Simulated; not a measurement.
Sr2Pd, a cell with some sites substituted

```
Sr Pd
1.0
    -0.00231    4.72497    0.01044
     4.72968   -0.00231    0.02039
     2.32770    2.34291   -8.33030
Sr Pd
4 2
Direct
  0.49249 0.99866 0.00028
  0.99719 0.51180 0.99981
  0.32600 0.32099 0.34232
  0.67528 0.67257 0.65368
  0.13496 0.13013 0.72202
  0.86063 0.84353 0.27860
```

Method: r2SCAN, with U = 2.37 eV and J = 0.67 eV on Pd d (all-electron-ortho-atomic projectors), spin-orbit coupling; PAW, plane waves to 500 eV, 4×4×2 (shifted by 0, 0.5, 0.5 steps) mesh, gaussian occupations (width 0.0238 eV), atoms fixed.

The state carries no moments; the state need not be the lowest.

Forces: The largest is on Sr3: 1.18 eV/Å, components (-0.01, 0.03, -1.18). It makes 2° with the line to a nearest neighbour, Pd5 at 3.17 Å, pointing towards it.
Electronic structure: It is a metal, with about 3 states/eV a cell as the mean within 0.25 eV of the Fermi level.
Stress: The pressure is 1.8 GPa (compression positive), so with the atoms held at these fractions the cell would first expand; the forces are large, so a full relaxation may end otherwise. The principal stresses 1.1, 1.9, 2.5 GPa differ, so its shape would change too.
Charges: Bader charges in e: Sr +0.89 to +1.21, Pd -1.97. In the mean Sr gives up most and Pd takes most. There is one density maximum away from the nuclei.

Origin: a cell with some sites substituted, so it need not be a known compound. Caveats: the k mesh is coarse if the cell is a metal.

Cost: the run behind this (6 atoms in its input) took 7.3 min of wall time on 2 threads (processor not recorded). The program was a development build.
